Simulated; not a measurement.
# Two states of MnAs

```yaml
crystal:
  lattice:
    - [5.23607, 2.61804, 2.61804]
    - [2.61804, 5.23607, 2.61804]
    - [2.61804, 2.61804, 5.23607]
  atoms:
    - { symbol: Mn, position: [0.00000, 0.00000, 0.00000] }
    - { symbol: Mn, position: [0.50000, 0.50000, 0.50000] }
    - { symbol: As, position: [0.25000, 0.25000, 0.25000] }
    - { symbol: As, position: [0.75000, 0.75000, 0.75000] }
```

Single point with r2SCAN. Cutoff 500 eV, PAW datasets, 6×6×6 Γ-centred k mesh, fermi-dirac filling (width 0.0238 eV).

State A: Mn1 up, Mn2 down (collinear spin). State B: Mn1 up, Mn2 up (collinear spin).

Question: Which state is lower, and how do they differ?

Answer: State B is lower by 193.0 meV an atom at zero smearing.

```json
{"state": "A", "free energy (meV/atom)": "192.7", "largest moment in a small sphere (μB)": "3.82", "net moment (μB/cell)": "0.00", "gap on mesh (eV)": "metal", "pressure (GPa)": "-1.0", "largest force (eV/Å)": "0.00"}
{"state": "B", "free energy (meV/atom)": "0.0", "largest moment in a small sphere (μB)": "3.98", "net moment (μB/cell)": "7.90", "gap on mesh (eV)": "metal", "pressure (GPa)": "-0.7", "largest force (eV/Å)": "0.00"}
```

Origin: a known structure type with other elements, at an estimated volume, so it need not be a known compound. Caveats: the k mesh is coarse if the cell is a metal.

Timing: of two timed runs behind this (inputs of 4 atoms), the shorter needed 69 s of wall time and the longer 79 s, on one thread (processor not recorded). The program was a development build.
